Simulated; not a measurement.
Start of a relaxation of In6GeO:

```xyz
8
Lattice="6.7364 0.0000 0.0000 -3.3682 5.8339 0.0000 0.0000 0.0000 4.9350" Properties=species:S:1:pos:R:3 pbc="T T T"
In   -1.4752    3.0376    2.4675
In    1.4752    3.0376    2.4675
In    0.0000    5.5927    2.4675
In    1.4669    4.7362    0.0000
In   -1.4669    4.7362    0.0000
In    0.0000    2.1955    0.0000
Ge    3.3682    1.9446    0.0000
O     0.0000    0.0000    2.4675
```

Level of theory: DFT PBE, scalar-relativistic, plane waves, PAW. Cutoff 420 eV, Gaussian smearing, Γ-centred meshes. Cell and atoms relax first on a coarse mesh, the cell is then made exact in the group found at 0.06 to 0.08 Å, and last on a converged mesh; the steps can't lower the symmetry of their start. No spin polarisation.

A guess keeps its type if space group and coordination stay and the shape of the cell changes little (axis ratios within about 15 %, angles within 6°); the volume may change.

Question: Does this structure survive the relaxation?

Answer: It doesn't keep its type. The symmetry stays P-6m2 (No. 187). The volume per atom grows by 6.5 %, from 24.2 to 25.8 Å³. The shortest distance goes from 2.93 Å (In–In) to 2.53 Å (In–O). The ratio c/a of the conventional cell changes by a factor of 0.54. Counting neighbours within 15 % of an atom's shortest distance, the start has Ge 12, In 8/10, O 12 and the end Ge 8, In 2/8, O 6. In detail, at the end around In on its first site lie 2 Ge at 2.91 Å and 6 In at 3.23–3.34 Å; around Ge lie 6 In at 2.91 Å and 2 Ge at 3.34 Å; around O lie 6 In at 2.53 Å; 1 more site not described.

```
CELL_PARAMETERS angstrom
8.44694 0.00000 0.00000
-4.22347 7.31527 0.00000
0.00000 0.00000 3.34385
ATOMIC_POSITIONS crystal
In 0.99269 0.49635 0.50000
In 0.50365 0.49635 0.50000
In 0.50365 0.00731 0.50000
In 0.73961 0.86981 0.00000
In 0.13019 0.86981 0.00000
In 0.13019 0.26039 0.00000
Ge 0.66667 0.33333 0.00000
O 0.00000 0.00000 0.50000
```

The zero of energy is the elements' standard structures at the same level (O₂ as a molecule); no fitted shifts are applied.

Question: At what energy does it end?

Answer: −0.07 eV/atom.

The last run used a 6×6×10 mesh (in the run's order of axes) for its 8-atom cell and Gaussian smearing of 0.10 eV. A structure relaxed within its symmetry needn't be a true minimum. Another cell of the same search, in Cm, lies 130 meV/atom lower, so this cell isn't the stable form at this level.

In counts of neighbours, a slash parts the counts of unlike sites.

Cost: 4 of the runs behind this (PBE cell relaxation; inputs of 8 atoms) took 80 s to 11 min of wall time each, on 1 to 4 threads of Arm Neoverse V2. Launch command of the longest: `dft run input.yaml --threads 1 --pin off --max-ram 2560MiB --backend cpu --events-out ev --progress --plain --runs-dir out`. The hosts were shared, so the times are rough. The program was a development build.
